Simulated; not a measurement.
## Two states of CaMnO3

```
CELL_PARAMETERS angstrom
0.00000 3.72048 3.72048
3.72048 0.00000 3.72048
3.72048 3.72048 0.00000
ATOMIC_POSITIONS crystal
Mn 0.00000 0.00000 0.00000
Mn 0.50000 0.50000 0.50000
O 0.75000 0.25000 0.25000
O 0.25000 0.75000 0.75000
O 0.25000 0.75000 0.25000
O 0.75000 0.25000 0.75000
O 0.25000 0.25000 0.75000
O 0.75000 0.75000 0.25000
Ca 0.25000 0.25000 0.25000
Ca 0.75000 0.75000 0.75000
```

Method: PBE; PAW, plane waves to 420 eV, 6×6×6 Γ-centred mesh, fermi-dirac occupations (width 0.0296 eV), atoms fixed.

State A: Mn1 down, Mn2 up (collinear spin). State B: no moments (no spin polarisation).

Q: Which state is lower, and how do they differ?

A: State A is lower by 195.0 meV an atom at zero smearing; in free energy at this smearing B lies +193.8 meV an atom from A.

```tsv
state	free energy (meV/atom)	largest moment in a small sphere (μB)	net moment (μB/cell)	gap on mesh (eV)	pressure (GPa)	largest force (eV/Å)
A	0.0	2.18	0.00	0.61	4.9	0.00
B	193.8	0.00	0.00	metal	1.1	0.00
```

Origin: a known structure type with other elements, at an estimated volume, so it need not be a known compound.

Cost: of two timed runs behind this (inputs of 10 atoms), the shorter took 25 s of wall time and the longer 75 s, on 2 threads (processor not recorded). The program was a development build.
